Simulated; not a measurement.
Theory: DFT PBE, scalar-relativistic, plane waves, PAW. Settings: cutoff 420 eV, Γ-centred meshes spaced at most about 0.3 Å⁻¹ (2π included), Gaussian smearing. No spin polarisation.

Each guess is relaxed in cell and atoms at zero pressure, on a coarse mesh first where it starts far from rest and then on a converged one. The steps can't lower the symmetry of the start, but it can rise. Energies are static (0 K, no zero-point motion).

Two unrelaxed guesses for ScAl₅N₆:

A.

```
Sc Al N
1.0
     3.34128    0.00000    0.00000
     0.00000    3.34128    0.00000
     0.00000    0.00000   14.17584
Sc Al N
1 5 6
Direct
  0.50000 0.50000 0.50000
  0.00000 0.00000 0.66667
  0.50000 0.50000 0.83333
  0.00000 0.00000 0.00000
  0.50000 0.50000 0.16667
  0.00000 0.00000 0.33333
  0.00000 0.00000 0.83333
  0.50000 0.50000 0.00000
  0.00000 0.00000 0.16667
  0.50000 0.50000 0.33333
  0.00000 0.00000 0.50000
  0.50000 0.50000 0.66667
```

B.

```
Sc Al N
1.0
     3.34128    0.00000    0.00000
    -1.67064    2.89363    0.00000
     0.00000    0.00000   16.36885
Sc Al N
1 5 6
Direct
  0.00000 0.00000 0.00000
  0.33333 0.66667 0.83333
  0.66667 0.33333 0.66667
  0.00000 0.00000 0.50000
  0.33333 0.66667 0.33333
  0.66667 0.33333 0.16667
  0.66667 0.33333 0.91667
  0.00000 0.00000 0.75000
  0.33333 0.66667 0.58333
  0.66667 0.33333 0.41667
  0.00000 0.00000 0.25000
  0.33333 0.66667 0.08333
```

Question: Where do they end, and which end is lower?

Answer: B ends lower, by 22 meV/atom. A: P4/mmm at 13.2 Å³/atom → P4/mmm at 9.0 Å³/atom; B: P-3m1 at 13.2 Å³/atom → P-3m1 at 9.0 Å³/atom. Counting N atoms around Al and Sc (those within 1.25 times the shortest such distance or 1.15 times the sum of covalent radii, 1.27 where that leaves under three), the end of A and the end of B both have Sc 6, Al 6. End of A. Conventional cell: a = 2.960 Å, c = 12.390 Å. Around Sc lie 4 N at 2.09 Å, 2 N at 2.22 Å, 4 Sc at 2.96 Å and 8 Al at 3.04 Å; Al on a site of symmetry 4mm has 6 N at 2.00–2.20 Å, 8 Al at 2.90–2.96 Å and 4 Sc at 3.04 Å; N on a site of symmetry 4mm is surrounded by 6 Al at 2.00–2.09 Å; 5 more sites not described. End of B. Conventional cell: a = 2.937 Å, c = 14.378 Å. Sc has 6 N at 2.17 Å, 6 Sc at 2.94 Å and 6 Al at 3.02 Å; Al on a site of symmetry 3m has 6 N at 2.04–2.06 Å, 9 Al at 2.90–2.94 Å and 3 Sc at 3.02 Å; around N on its first site lie 3 Al at 2.04 Å and 3 Sc at 2.17 Å; 4 more sites not described.

Ends held by symmetry can be saddle points.
